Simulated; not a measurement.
Level of theory: DFT PBE, scalar-relativistic, plane waves, PAW. Cutoff 420 eV, Γ-centred meshes of about 0.25 Å⁻¹ or finer for metals and 0.3 Å⁻¹ for insulators (2π included), Gaussian smearing. No spin polarisation.

Relaxed structures of Ga3As4Se, with energies over the first row. Coordination counts As or Se atoms around Ga (for each partner element, those within 1.25 times its shortest distance or 1.15 times the sum of covalent radii, where it is the nearest in units of that sum or under 1.3).

| # | form | sites | V (Å³/atom) | coordination | ΔE (meV/atom) |
| --- | --- | --- | --- | --- | --- |
| 1 | P3m1 | Ga 1b, 1c, 1a; As 1b, 1c, 1a, 1b; Se 1a | 25.6 | Ga 4 | 0 |
| 2 | Pm-3m | Ga 3d; As 3c, 1b; Se 1a | 20.0 | Ga 6 | 138 |

A further structure, relaxed alike:

```
Ga As Se
1.0
     3.94770    2.27921    3.81065
    -3.94770    2.27921    3.81065
     0.00000   -4.55841    3.81065
Ga As Se
3 4 1
Direct
  0.97902 0.51592 0.51592
  0.51592 0.51592 0.97902
  0.51592 0.97902 0.51592
  0.21956 0.73524 0.73524
  0.73524 0.73524 0.21956
  0.99837 0.99837 0.99837
  0.73524 0.21956 0.73524
  0.30073 0.30073 0.30073
```

Task: Place it among the others.

Result: It falls between rows 1 and 2, 57 meV/atom above row 1, with space group R3m (No. 160) and 25.7 Å³/atom. Counting As or Se atoms around Ga, this cell and row 1 both have Ga 4. This cell holds As–As units of three or more atoms (shortest 2.50 Å); row 1 holds As–As nets (shortest 2.55 Å). Ga is surrounded by 1 Se at 2.48 Å and 3 As at 2.55–2.59 Å; As on a site of symmetry m has 1 As at 2.50 Å and 3 Ga at 2.55–2.59 Å; As on a site of symmetry 3m is surrounded by 3 As at 2.50 Å; Se is surrounded by 3 Ga at 2.48 Å.

Weakly bound directions are ill-defined at this level, which has no dispersion term (P3m1), and this can change margins and order among such cells. In P3m1, R3m, Pm-3m an odd number of electrons in the primitive cell allows no gap without spin; a larger cell or a magnetic state could open one. Row 1 has imaginary phonons (to 34i cm⁻¹ on its k mesh, which matters in a metal), so it may be a saddle point. A kick in its own cell came back all the same. Other cells relaxed within their symmetry can be saddle points.

Wall times, where recorded: PBE cell relaxation (3 runs, 8 atoms), 1.8 to 12 min each on one thread; PBE phonon run, 53 min on 3 threads. They ran on Intel Xeon at 2.5 GHz (Skylake/Cascade Lake). Launch command of the longest: `dft run input.yaml --threads 3 --pin off --max-ram 7680MiB --backend cpu --events-out ev --progress --plain --runs-dir out`. This isn't a like-for-like benchmark. The hosts were shared with other jobs. The program was a development build.
